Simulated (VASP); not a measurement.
# ZnSe (R3m) in VASP: notebook

The runs below take ZnSe through single point, relaxation of the atoms, with LDA.

Everything below comes from runs of VASP 6.6.1. Logs are shortened: lines on timing, memory, paths and dates and some standing lists are left out, and cuts for length are marked.

### 1 Starting point

It takes space group R3m (No. 160, trigonal). Conventional cell: a = 3.918 Å, b = 3.918 Å, c = 9.836 Å, α = 90.00°, β = 90.00°, γ = 120.00°. Around Zn (site symmetry 3m) lie 4 Se at 2.42 to 2.43 Å. Around Se (site symmetry 3m) lie 4 Zn at 2.42 to 2.43 Å.

The cell was built by a generator and isn't the measured one.

### 2 Single point, LDA

Input file INCAR:

```
SYSTEM = ZnSe
PREC = Accurate
ENCUT = 520
EDIFF = 1E-6
ISMEAR = 0
SIGMA = 0.01
LREAL = .FALSE.
LASPH = .TRUE.
NELM = 100
ALGO = Fast
ISIF = 2
LWAVE = .FALSE.
LCHARG = .FALSE.
GGA = CA
NBANDS = 16
```

Input file KPOINTS:

```
Automatic mesh
0
G
  9 9 9
  0 0 0
```

Input file POSCAR:

```
ZnSe
1.0
    0.0460705720      2.8164092904      2.8164092904
    2.8164092904      0.0460705720      2.8164092904
    2.8164092904      2.8164092904      0.0460705720
Zn Se
1 1
Direct
    0.0014031919      0.0014031919      0.0014031919
    0.2485968081      0.2485968081      0.2485968081
```

Potentials or basis: VASP PAW LDA potentials, release 64 (Zn, Se).

The run is started by

```console
cat potpaw_LDA.64/Zn/POTCAR potpaw_LDA.64/Se/POTCAR > POTCAR
mpirun -np 1 vasp_std > vasp.out
```

OUTCAR:

```text
SYSTEM = ZnSe
   PREC = Accurate
   ENCUT = 520
   EDIFF = 1E-6
   ISMEAR = 0
   LREAL = .FALSE.
   LASPH = .TRUE.
   NELM = 100
   ISIF = 2
   GGA = CA

 ion  position               nearest neighbor table
   1  0.001  0.001  0.001-   2 2.42   2 2.42   2 2.42   2 2.43
   2  0.249  0.249  0.249-   1 2.42   1 2.42   1 2.42   1 2.43

  LATTYP: Found a trigonal (rhomboedric) cell.
 ALAT       =     3.9832706511
 COS(alpha) =     0.5162888362

  Lattice vectors:

 A1 = (   0.0460705720,   2.8164092904,   2.8164092904)
 A2 = (   2.8164092904,   0.0460705720,   2.8164092904)
 A3 = (   2.8164092904,   2.8164092904,   0.0460705720)

Analysis of symmetry for initial positions (statically):
=====================================================================
 Subroutine PRICEL returns:
 Original cell was already a primitive cell.

 Routine SETGRP: Setting up the symmetry group for a
 trigonal (rhombohedral) supercell.

 Subroutine GETGRP returns: Found  6 space group operations
 (whereof  6 operations were pure point group operations)
 out of a pool of 12 trial point group operations.

The static configuration has the point symmetry C_3v.

Analysis of symmetry for dynamics (positions and initial velocities):
=====================================================================
 Subroutine PRICEL returns:
 Original cell was already a primitive cell.

 Routine SETGRP: Setting up the symmetry group for a
 trigonal (rhombohedral) supercell.

 Subroutine GETGRP returns: Found  6 space group operations
 (whereof  6 operations were pure point group operations)
 out of a pool of 12 trial point group operations.

The dynamic configuration has the point symmetry C_3v.

 Subroutine INISYM returns: Found  6 space group operations
 (whereof  6 operations are pure point group operations),
 and found     1 'primitive' translations

----------------------------------------------------------------------------------------

                                     Primitive cell

  volume of cell :      43.5842

  direct lattice vectors                    reciprocal lattice vectors
     0.046070572  2.816409290  2.816409290    -0.181947535  0.179019156  0.179019156
     2.816409290  0.046070572  2.816409290     0.179019156 -0.181947535  0.179019156
     2.816409290  2.816409290  0.046070572     0.179019156  0.179019156 -0.181947535

  length of vectors
     3.983270651  3.983270651  3.983270651     0.311770143  0.311770143  0.311770143

  position of ions in fractional coordinates (direct lattice)
     0.001403192  0.001403192  0.001403192
     0.248596808  0.248596808  0.248596808

  ion indices of the primitive-cell ions
   primitive index   ion index
                 1           1
                 2           2

----------------------------------------------------------------------------------------

 KPOINTS: Automatic mesh

Automatic generation of k-mesh.
 Grid dimensions read from file:
 generate k-points for:    9    9    9

 Generating k-lattice:

  Cartesian coordinates                     Fractional coordinates (reciprocal lattice)
    -0.020216393  0.019891017  0.019891017     0.111111111  0.000000000  0.000000000
     0.019891017 -0.020216393  0.019891017     0.000000000  0.111111111  0.000000000
     0.019891017  0.019891017 -0.020216393     0.000000000  0.000000000  0.111111111

  Length of vectors
     0.034641127  0.034641127  0.034641127

  Shift w.r.t. Gamma in fractional coordinates (k-lattice)
     0.000000000  0.000000000  0.000000000

 Subroutine IBZKPT returns following result:
 ===========================================

 Found     85 irreducible k-points:

 Following reciprocal coordinates:
            Coordinates               Weight
  0.000000  0.000000  0.000000      1.000000
  0.111111  0.000000 -0.000000      6.000000
  0.222222  0.000000  0.000000      6.000000
  0.333333  0.000000 -0.000000      6.000000
  0.444444  0.000000  0.000000      6.000000
  0.111111  0.111111 -0.000000      6.000000
[... 16 lines left out ...]
 -0.333333  0.333333  0.000000      6.000000
  0.444444  0.444444  0.000000      6.000000
 [... further k-points ...]
   k-points           NKPTS =     85   k-points in BZ     NKDIM =     85   number of bands    NBANDS=     16
   number of dos      NEDOS =    301   number of ions     NIONS =      2
   total plane-waves  NPLWV =  27000
   dimension x,y,z NGX =    30 NGY =   30 NGZ =   30
   dimension x,y,z NGXF=    60 NGYF=   60 NGZF=   60
   ions per type =               1   1
   NGX,Y,Z   is equivalent  to a cutoff of  12.52, 12.52, 12.52 a.u.
   NGXF,Y,Z  is equivalent  to a cutoff of  25.04, 25.04, 25.04 a.u.
 SYSTEM =  ZnSe
   PREC   = accura    normal or accurate (medium, high low for compatibility)
   ISTART =      0    job   : 0-new  1-cont  2-samecut
   ICHARG =      2    charge: 1-file 2-atom 10-const
   ISPIN  =      1    spin polarized calculation?
   LNONCOLLINEAR =      F non collinear calculations
   LSORBIT =      F    spin-orbit coupling
   LASPH  =      T    aspherical Exc in radial PAW
   ENCUT  =  520.0 eV  38.22 Ry    6.18 a.u.   7.41  7.41  7.41*2*pi/ulx,y,z
   NELM   =    100;   NELMIN=  2; NELMDL= -5     # of ELM steps
   EDIFF  = 0.1E-05   stopping-criterion for ELM
   LREAL  =      F    real-space projection
   EDIFFG = 0.1E-04   stopping-criterion for IOM
   NSW    =      0    number of steps for IOM
   IBRION =     -1    ionic relax: 0-MD 1-quasi-New 2-CG
   NFREE  =      0    steps in history (QN), initial steepest desc. (CG)
   ISIF   =      2    stress and relaxation
   ISYM   =      2    0-nonsym 1-usesym 2-fastsym
   POTIM  = 0.5000    time-step for ionic-motion
   TEBEG  =    0.0;   TEEND  =   0.0 temperature during run
   PSTRESS=    0.0 pullay stress
   NELECT =      18.0000    total number of electrons
   NUPDOWN=      -1.0000    fix difference up-down
   EMIN   =  10.00;   EMAX   =-10.00  energy-range for DOS
   EFERMI =   0.00;   METHOD = LEGACY
   ISMEAR =     0;   SIGMA  =   0.01  broadening in eV -4-tet -1-fermi 0-gaus
   EFERMI_NEDOS =   21; number of points for ismear=-14 and -15
   IALGO  =     68    algorithm
   IMIX   =      4    mixing-type and parameters
     AMIX     =   0.40;   BMIX     =  1.00
     AMIX_MAG =   1.60;   BMIX_MAG =  1.00
  volume/ion in A,a.u.               =      21.79       147.06
  Fermi-wavevector in a.u.,A,eV,Ry     =   1.219147  2.303853 20.222592  1.486319
  Thomas-Fermi vector in A             =   2.354409
   LORBIT       =      0    0 simple, 1 ext, 2 COOP (PROOUT), +10 PAW based schemes
   GGA     = CA    functional components
   LHFCALC =     F    Hartree Fock is set to
   AEXX    =    0.0000 exact exchange contribution
   IVDW    =     0    specifies the selected vdW correction
   LEPSILON=     F    determine dielectric tensor
   LRPA    =     F    only Hartree local field effects (RPA)
 non-spin polarized calculation
 RMM-DIIS sequential band-by-band and
 Gauss-broadening in eV      SIGMA  =   0.01
  energy-cutoff  :      520.00
  volume of cell :       43.58
 maximum number of plane-waves:      1195
 NGX is ok and might be reduce to    30
   NGX = 15   NGY = 15   NGZ = 15

 number of electron      17.9999995 magnetization

 Free energy of the ion-electron system (eV)
  ---------------------------------------------------
  ext. energy  EPLUGINS =         0.00000000
  ---------------------------------------------------
  free energy    TOTEN  =        -7.36761466 eV

  energy without entropy =       -7.36761466  energy(sigma->0) =       -7.36761466

 E-fermi :   2.0031     XC(G=0):  -9.8929

 val. band max:        1.9499716969   @ k =   0.0000   0.0000   0.0000
 cond. band min:       3.1338467019   @ k =   0.0000   0.0000   0.0000
 fundamental gap:      1.1838750050
 Fermi energy:         2.0031397406

 k-point     1 :       0.0000    0.0000    0.0000
  band No.  band energies     occupation
      1     -11.6783      2.00000
      2      -4.9545      2.00000
      3      -4.9412      2.00000
      4      -4.9412      2.00000
      5      -4.5476      2.00000
      6      -4.5476      2.00000
[... 8 lines left out ...]
     15      13.4692      0.00000
     16      13.4692      0.00000

 k-point     2 :       0.1111    0.0000   -0.0000
  band No.  band energies     occupation
      1     -11.5894      2.00000
      2      -4.9444      2.00000
      3      -4.9342      2.00000
      4      -4.9279      2.00000
      5      -4.5496      2.00000
      6      -4.5486      2.00000
[... 8 lines left out ...]
     15      12.6492      0.00000
     16      12.7218      0.00000

 k-point     3 :       0.2222    0.0000    0.0000
  band No.  band energies     occupation
      1     -11.3496      2.00000
      2      -4.9135      2.00000
      3      -4.8983      2.00000
      4      -4.8969      2.00000
      5      -4.5508      2.00000
      6      -4.5474      2.00000
[... 8 lines left out ...]
     15      12.3663      0.00000
     16      12.5743      0.00000

 k-point     4 :       0.3333    0.0000   -0.0000
  band No.  band energies     occupation
      1     -11.0455      2.00000
      2      -4.8724      2.00000
      3      -4.8684      2.00000
      4      -4.7754      2.00000
      5      -4.5435      2.00000
      6      -4.5371      2.00000
[... 8 lines left out ...]
     15      12.8005      0.00000
     16      13.1634      0.00000

 k-point     5 :       0.4444    0.0000    0.0000
  band No.  band energies     occupation
      1     -10.8239      2.00000
      2      -4.8553      2.00000
      3      -4.8547      2.00000
      4      -4.5359      2.00000
      5      -4.5241      2.00000
      6      -4.4733      2.00000
[... 8 lines left out ...]
     15      14.3291      0.00000
     16      14.8111      0.00000

 k-point     6 :       0.1111    0.1111   -0.0000
  band No.  band energies     occupation
      1     -11.5616      2.00000
      2      -4.9569      2.00000
      3      -4.9228      2.00000
      4      -4.9163      2.00000
      5      -4.5581      2.00000
      6      -4.5414      2.00000
[... 8 lines left out ...]
     15      12.8630      0.00000
     16      13.6467      0.00000

 k-point     7 :       0.2222    0.1111   -0.0000
  band No.  band energies     occupation
      1     -11.3732      2.00000
      2      -4.9479      2.00000
      3      -4.8897      2.00000
      4      -4.8833      2.00000
      5      -4.5649      2.00000
      6      -4.5361      2.00000
[... 8 lines left out ...]
     15      13.3243      0.00000
     16      13.7908      0.00000

 k-point     8 :       0.3333    0.1111   -0.0000
  band No.  band energies     occupation
      1     -11.0885      2.00000
      2      -4.8946      2.00000
      3      -4.8542      2.00000
      4      -4.8169      2.00000
      5      -4.5561      2.00000
      6      -4.5291      2.00000
[... 8 lines left out ...]
     15      13.3996      0.00000
     16      13.7185      0.00000

 k-point     9 :       0.4444    0.1111    0.0000
  band No.  band energies     occupation
      1     -10.8323      2.00000
      2      -4.8603      2.00000
      3      -4.8348      2.00000
      4      -4.6247      2.00000
      5      -4.5271      2.00000
      6      -4.4957      2.00000
[... 8 lines left out ...]
     15      13.9289      0.00000
     16      14.9612      0.00000
[... 172 lines left out ...]
 k-point    19 :      -0.2222    0.2222    0.0000
  band No.  band energies     occupation
      1     -10.9357      2.00000
      2      -4.8508      2.00000
      3      -4.8434      2.00000
      4      -4.7667      2.00000
      5      -4.5674      2.00000
      6      -4.5040      2.00000
[... 8 lines left out ...]
     15      14.4231      0.00000
     16      15.6291      0.00000

 k-point    20 :       0.3333    0.3333   -0.0000
  band No.  band energies     occupation
      1     -10.8452      2.00000
      2      -4.9582      2.00000
      3      -4.7551      2.00000
      4      -4.7536      2.00000
      5      -4.5484      2.00000
      6      -4.5075      2.00000
[... 8 lines left out ...]
     15      15.0000      0.00000
     16      17.2386      0.00000

 k-point    21 :       0.4444    0.3333   -0.0000
  band No.  band energies     occupation
      1     -10.6589      2.00000
      2      -4.9199      2.00000
      3      -4.7205      2.00000
      4      -4.7091      2.00000
      5      -4.5050      2.00000
      6      -4.4594      2.00000
[... 8 lines left out ...]
     15      15.6978      0.00000
     16      16.6107      0.00000

 k-point    22 :      -0.4444    0.3333   -0.0000
  band No.  band energies     occupation
      1     -10.5477      2.00000
      2      -4.8728      2.00000
      3      -4.7184      2.00000
      4      -4.6494      2.00000
      5      -4.5187      2.00000
      6      -4.2939      2.00000
[... 8 lines left out ...]
     15      14.5870      0.00000
     16      16.8039      0.00000

 k-point    23 :      -0.3333    0.3333    0.0000
  band No.  band energies     occupation
      1     -10.5723      2.00000
      2      -4.8519      2.00000
      3      -4.7496      2.00000
      4      -4.5941      2.00000
      5      -4.5414      2.00000
      6      -4.2824      2.00000
[... 8 lines left out ...]
     15      13.0200      0.00000
     16      17.5894      0.00000

 k-point    24 :       0.4444    0.4444    0.0000
  band No.  band energies     occupation
      1     -10.5522      2.00000
      2      -4.9375      2.00000
      3      -4.6854      2.00000
      4      -4.6793      2.00000
      5      -4.4955      2.00000
      6      -4.3999      2.00000
[... 8 lines left out ...]
     15      15.8456      0.00000
     16      16.7880      0.00000

 [... further k-points ...]

------------------------ aborting loop because EDIFF is reached ----------------------------------------

  FORCE on cell =-STRESS in cart. coord.  units (eV):
  Direction    XX          YY          ZZ          XY          YZ          ZX
  --------------------------------------------------------------------------------------
  -------------------------------------------------------------------------------------
  Total       -0.0890228     -0.0890228     -0.0890228     -0.1948821     -0.1948821     -0.1948821
  in kB       -3.2725229     -3.2725229     -3.2725229     -7.1639631     -7.1639631     -7.1639631
  external PRESSURE =      -3.2725229 kB  Pullay stress =       0.0000000 kB

 VOLUME and BASIS-vectors are now :
 -----------------------------------------------------------------------------
  energy-cutoff  :      520.00
  volume of cell :       43.58
      direct lattice vectors                 reciprocal lattice vectors
     0.046070572  2.816409290  2.816409290    -0.181947535  0.179019156  0.179019156
     2.816409290  0.046070572  2.816409290     0.179019156 -0.181947535  0.179019156
     2.816409290  2.816409290  0.046070572     0.179019156  0.179019156 -0.181947535

 POSITION                                       TOTAL-FORCE (eV/Angst)
 -----------------------------------------------------------------------------------
      0.00797      0.00797      0.00797         0.000856      0.000856      0.000856
      1.41175      1.41175      1.41175        -0.000856     -0.000856     -0.000856
 -----------------------------------------------------------------------------------
    total drift:                                0.000041      0.000041      0.000041

  FREE ENERGIE OF THE ION-ELECTRON SYSTEM (eV)
  ---------------------------------------------------
  free  energy   TOTEN  =        -7.3676146606 eV

  energy  without entropy=       -7.3676146606  energy(sigma->0) =       -7.36761466
```

Run time: 28 s. Hardware: 1 thread of Intel Xeon 6975P-C (Granite Rapids), shared host; peak memory 0.18 GiB.

Results:

```yaml
Free_energy: -7.3676 eV
Pressure: -0.3 GPa
Band_gap_on_the_k_mesh: 1.18 eV, direct
```

Levels at points of the mesh, in eV from the valence-band top:
```tsv
k point	band 7	band 8	band 9	band 10	band 11	band 12
(0.00, 0.00, 0.00)	-0.16	0.00	0.00	1.18	5.45	5.74
```

### 3 Single point, LDA (strained cell)

Input file INCAR:

```
SYSTEM = ZnSe
  PREC = Accurate
  ENCUT = 520
  EDIFF = 1E-6
  ISMEAR = 0
  SIGMA = 0.02
  LREAL = .False.
  LASPH = .True.
  NELM = 100
  ALGO = Normal
  ISIF = 2
  LWAVE = .False.
  LCHARG = .True.
  LELF = .True.
  LVHAR = .True.
  NBANDS = 16
```

Input file KPOINTS:

```
regular mesh
0
Gamma
  9 9 9
  0 0 0
```

POSCAR is that of step 2.

Potentials or basis: VASP PAW LDA potentials, release 64 (Zn, Se).

The run is started by

```console
cat potpaw_LDA.64/Zn/POTCAR potpaw_LDA.64/Se/POTCAR > POTCAR
mpirun -np 1 vasp_std > vasp.out
```

Run time: 26 s. Hardware: 1 thread of Intel Xeon 6975P-C (Granite Rapids), shared host; peak memory 0.18 GiB.

Results (log left out):

| Item | Value |
| --- | --- |
| Free energy | -7.3676 eV |
| Pressure | -0.4 GPa |
| Band gap on the k mesh | 1.18 eV, direct |

Stress tensor (GPa, compression positive):
```
-0.36 -0.72 -0.72
-0.72 -0.36 -0.72
-0.72 -0.72 -0.36
```

Levels at points of the mesh, in eV from the valence-band top:
| k point | band 6 | band 7 | band 8 | band 9 | band 10 | band 11 | band 12 | band 13 |
| --- | --- | --- | --- | --- | --- | --- | --- | --- |
| (0.00, 0.00, 0.00) | -6.50 | -0.16 | 0.00 | 0.00 | 1.18 | 5.45 | 5.74 | 5.74 |

[end of part 1 of 2]
